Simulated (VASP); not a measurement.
Set up this calculation in VASP 6.6.1, as the native input.

```
Task                   : relaxation of cell and atoms
Functional             : PBE
Potentials or basis    : VASP PAW PBE potentials, release 64 (Te, Pt)
Cutoff                 : 520 eV
k mesh                 : 3 × 3 × 3
Occupations            : gaussian, width 0.15 eV
Spin                   : no spin polarisation
Further INCAR settings : PREC = Normal; ALGO = Fast; EDIFF = 0.0001; IBRION = 2; EDIFFG = -0.08; NSW = 24; ISIF = 3
```

The structure of Te2Pt lies in POSCAR:

```
Te2Pt
1.0
    5.6559629700      0.0000000000      0.0000000000
    0.0000000000      5.6559629700      0.0000000000
    0.0000000000      0.0000000000      5.6559629700
Te Pt
4 2
Direct
    0.7500000000      0.7500000000      0.7500000000
    0.7500000000      0.2500000000      0.2500000000
    0.2500000000      0.2500000000      0.7500000000
    0.2500000000      0.7500000000      0.2500000000
    0.0000000000      0.0000000000      0.0000000000
    0.5000000000      0.5000000000      0.5000000000
```

The cell was built by a generator and needn't be a form met in nature.

The input as run:

INCAR

```
SYSTEM = Te2Pt
  ALGO = Fast
  EDIFF = 1E-4
  EDIFFG = -0.08
  ENCUT = 520
  GGA = PE
  IBRION = 2
  ISIF = 3
  ISMEAR = 0
  LASPH = .True.
  LCHARG = .False.
  LREAL = .False.
  LWAVE = .False.
  NELM = 60
  NSW = 24
  PREC = Normal
  SIGMA = 0.15
```

KPOINTS

```
k-points
0
Gamma
  3 3 3
  0 0 0
```

Potentials or basis: VASP PAW PBE potentials, release 64 (Te, Pt).

Run with:

```sh
$ cat potpaw_PBE.64/Te/POTCAR potpaw_PBE.64/Pt/POTCAR > POTCAR
$ mpirun -np 1 vasp_std > vasp.out
```

It gave:

The relaxed volume is 34.60 Å³/atom, the relaxed cell is a = 5.921 Å, b = 5.921 Å, c = 5.921 Å, α = 90.00°, β = 90.00°, γ = 90.00° and the space group after relaxing (to 0.05 Å) is Pn-3m (No. 224). The energy gained by relaxing is 122.1 meV/atom, the ionic steps are 3 and the pressure after relaxing is -0.1 GPa. The band gap on the k mesh is none (metal or under the smearing width).

Caveat: the k mesh is coarse (spacing up to 0.37 Å⁻¹), so the values aren't converged.

It took 24 s on 1 thread of AMD EPYC 9R45 96-Core Processor (Zen 5) (shared host), peak memory 0.16 GiB.
